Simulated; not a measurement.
**Li started on a B site in zincblende BAs, 64 atoms, charge −1**

Method: DFT, PBEsol, PAW, plane waves.

Command:

```sh
dft run in.yaml --threads 8 --pin off --max-ram 118750MiB --runs-dir r --events-out ev --progress --plain --backend cuda --devices 0,
```

The input less its lattice and atoms (starting moments on atoms near the defect: 1 μB in all):

```yaml
crystal:
  symmetry: { detect: false }
kpoints:
  mp_grid: { grid: [1, 1, 1], shift: [0.25, 0.25, 0.25] }
hamiltonian:
  xc: pbesol
total_charge: -1
magnetization:
  spin_polarized: true
scf:
  occupations: { method: fermi_dirac, width: 0.01 }
relax:
  f_tol: 0.03
  max_steps: 80
  escape_saddle: false
  adjacent_minimum: "off"
output:
  forces: true
  eigenvalues: true
  populations: true
  charged_corrections: { epsilon: 9.8 }
```

Start:

```xyz
64
Lattice="9.5358 0.0000 0.0000 0.0000 9.5358 0.0000 0.0000 0.0000 9.5358" Properties=species:S:1:pos:R:3 pbc="T T T"
B     9.5159    0.0210    9.5184
B     0.0181    0.0100    4.7736
B     0.0074    4.7906    9.5236
B     0.0186    4.7632    4.7808
B     4.7644    9.5231    9.5315
B     4.7940    9.5280    4.8027
B     4.7774    4.7975    9.4915
B     2.3611    2.3960    0.0105
B     2.3633    2.4098    4.7720
B     2.3738    7.1520    9.5243
B     2.3608    7.1258    4.7484
B     7.1625    2.3973    0.0559
B     7.1709    2.3836    4.7503
B     7.1955    7.1310    9.5293
B     7.1447    7.1252    4.7811
B     2.3608    9.5076    2.3762
B     2.3595    0.0064    7.1623
B     2.4040    4.7838    2.3785
B     2.4148    4.7301    7.1558
B     7.1683    0.0522    2.4003
B     7.1626    9.5279    7.1798
B     7.1672    4.7606    2.3709
B     7.1318    4.7458    7.1440
B     0.0156    2.3547    2.3578
B     9.5219    2.4121    7.1349
B     9.5297    7.1364    2.4047
B     9.5355    7.1789    7.1652
B     4.7526    2.3818    2.3579
B     4.7716    2.3857    7.1639
B     4.7602    7.1238    2.3724
B     4.7572    7.1646    7.1807
Li    4.7950    4.7836    4.7245
As    1.2112    1.1636    1.1941
As    1.1885    1.1956    5.9269
As    1.1846    5.8977    1.1943
As    1.1948    5.9862    5.9602
As    5.9748    1.1861    1.1940
As    5.9351    1.1813    5.9696
As    5.9779    5.9305    1.1748
As    5.9661    5.9873    5.9633
As    3.5812    3.6243    1.1984
As    3.5684    3.5399    5.9920
As    3.5741    8.3520    1.1830
As    3.5949    8.3488    5.9866
As    8.3471    3.6007    1.1866
As    8.3419    3.5496    5.9576
As    8.3739    8.3554    1.1844
As    8.3671    8.3293    5.9412
As    3.5922    1.1821    3.5933
As    3.5532    1.2177    8.3514
As    3.5644    5.9700    3.5361
As    3.5926    5.9422    8.3079
As    8.3415    1.1857    3.5835
As    8.3524    1.1940    8.3120
As    8.3900    5.9520    3.5890
As    8.3571    5.9400    8.3177
As    1.1687    3.5648    3.6063
As    1.2117    3.5461    8.3514
As    1.1781    8.3068    3.5786
As    1.1914    8.3253    8.3574
As    5.9350    3.5929    3.5765
As    5.9697    3.6033    8.3428
As    5.9683    8.3430    3.5708
As    5.9739    8.3453    8.3374
```

Steps:

```
 step  energy less the first (eV)  largest force component (eV/Å)
start                       0.000                           1.642
    1                      -0.811                           0.550
    2                      -0.999                           0.164
    3                      -1.005                           0.013
```

A structure on the way, about -0.81 eV from the start:

```
B Li As
1.0
     9.53576    0.00000    0.00000
     0.00000    9.53576    0.00000
     0.00000    0.00000    9.53576
B Li As
31 1 32
Cartesian
  0.0101 9.5225 0.0083
  9.5355 9.5323 4.7744
  0.0030 4.7863 0.0066
  9.5343 4.7642 4.7403
  4.7900 9.5339 0.0070
  4.7715 0.0125 4.7725
  4.7745 4.7730 9.5333
  2.3794 2.3863 9.5198
  2.3548 2.3585 4.7936
  2.3874 7.1638 9.5153
  2.3384 7.1748 4.7375
  7.1478 2.3866 9.5356
  7.2141 2.3514 4.7519
  7.1465 7.1457 0.0063
  7.1770 7.1627 4.8133
  2.3869 0.0059 2.3604
  2.3983 9.5277 7.1426
  2.3798 4.8005 2.3337
  2.3895 4.7577 7.1905
  7.1424 0.0006 2.3961
  7.1449 0.0014 7.1769
  7.1801 4.7316 2.3391
  7.1674 4.7833 7.1811
  0.0181 2.3851 2.3980
  9.5149 2.3853 7.1480
  9.5253 7.1548 2.4048
  0.0148 7.1419 7.1396
  4.8015 2.3681 2.3627
  4.7621 2.3616 7.1539
  4.7437 7.1683 2.3778
  4.7898 7.1677 7.1584
  4.7858 4.7586 4.7160
  1.1965 1.2067 1.1992
  1.1701 1.1628 5.9635
  1.1753 5.9711 1.1726
  1.2084 5.9448 5.9392
  5.9784 1.1873 1.1867
  5.9637 1.1893 5.9519
  5.9573 5.9574 1.2118
  6.0065 5.9897 5.9907
  3.5808 3.5688 1.2049
  3.5032 3.5152 6.0276
  3.5780 8.3598 1.1698
  3.5929 8.3312 5.9514
  8.3605 3.5499 1.1683
  8.3396 3.5802 5.9667
  8.3381 8.3380 1.1939
  8.3632 8.3609 5.9815
  3.5794 1.2109 3.5667
  3.5804 1.1773 8.3586
  3.4994 6.0151 3.5211
  3.6074 5.9681 8.3379
  8.3554 1.1578 3.5617
  8.3516 1.1713 8.3537
  8.3230 5.9610 3.5682
  8.3626 5.9695 8.3634
  1.2289 3.5810 3.5876
  1.1725 3.5650 8.3609
  1.1797 8.3694 3.5569
  1.1967 8.3323 8.3262
  6.0263 3.5204 3.5511
  5.9544 3.5881 8.3293
  5.9637 8.3257 3.6001
  5.9554 8.3487 8.3529
```

End:

```xyz
64
Lattice="9.5358 0.0000 0.0000 0.0000 9.5358 0.0000 0.0000 0.0000 9.5358" Properties=species:S:1:pos:R:3 pbc="T T T"
B     0.0053    9.5352    9.5345
B     0.0008    9.5295    4.7675
B     0.0026    4.7757    9.5277
B     0.0020    4.7657    4.7662
B     4.7842    9.5321    9.5291
B     4.7708    9.5329    4.7665
B     4.7712    4.7665    9.5356
B     2.3985    2.3934    0.0028
B     2.3682    2.3635    4.7742
B     2.3900    7.1463    9.5342
B     2.3494    7.1888    4.7468
B     7.1521    2.3840    9.5330
B     7.1965    2.3445    4.7418
B     7.1495    7.1443    0.0005
B     7.1689    7.1633    4.7950
B     2.3912    0.0028    2.3867
B     2.3917    9.5357    7.1446
B     2.3641    4.7875    2.3613
B     2.3723    4.7673    7.1644
B     7.1528    9.5305    2.3843
B     7.1533    9.5299    7.1492
B     7.1799    4.7474    2.3658
B     7.1718    4.7927    7.1644
B     0.0091    2.3823    2.3843
B     0.0042    2.3863    7.1450
B     0.0004    7.1478    2.3850
B     9.5335    7.1494    7.1504
B     4.7964    2.3594    2.3618
B     4.7749    2.3730    7.1587
B     4.7601    7.1659    2.3735
B     4.7972    7.1676    7.1657
Li    4.7703    4.7593    4.7165
As    1.2021    1.1952    1.1945
As    1.1800    1.1757    5.9542
As    1.1792    5.9532    1.1784
As    1.1933    5.9643    5.9569
As    5.9574    1.1753    1.1789
As    5.9693    1.1924    5.9532
As    5.9595    5.9512    1.2077
As    6.0096    6.0065    6.0138
As    3.5903    3.5837    1.2083
As    3.4848    3.4897    6.0434
As    3.5815    8.3548    1.1842
As    3.5832    8.3356    5.9587
As    8.3632    3.5764    1.1807
As    8.3389    3.5778    5.9575
As    8.3420    8.3378    1.1937
As    8.3559    8.3518    5.9538
As    3.5886    1.1977    3.5774
As    3.5814    1.1809    8.3569
As    3.4758    6.0403    3.5206
As    3.5890    5.9634    8.3399
As    8.3705    1.1683    3.5808
As    8.3441    1.1920    8.3418
As    8.3371    5.9582    3.5822
As    8.3530    5.9519    8.3532
As    1.1998    3.5812    3.5766
As    1.1831    3.5770    8.3587
As    1.1738    8.3652    3.5806
As    1.1975    8.3402    8.3421
As    6.0449    3.4821    3.5204
As    5.9683    3.5851    8.3394
As    5.9644    8.3333    3.5841
As    5.9570    8.3482    8.3529
```

The calculation finished and met its thresholds.

Time: 7.5 s of wall time on one NVIDIA GB300 with 8 processor threads, on a host shared with other runs; peak host memory 1.9 GiB.

Q: How much energy did the relaxation gain, and which atom moved most?

A: 1.00 eV in 3 steps, from a start with small random displacements; atom 61 (As) moved 0.17 Å, the median atom 0.04 Å (drift of the whole cell removed).

The moment started at 1 μB and ended at 1.0 μB; no other spin state is shown. The one k point has no symmetry partners, which can distort the end along one axis.
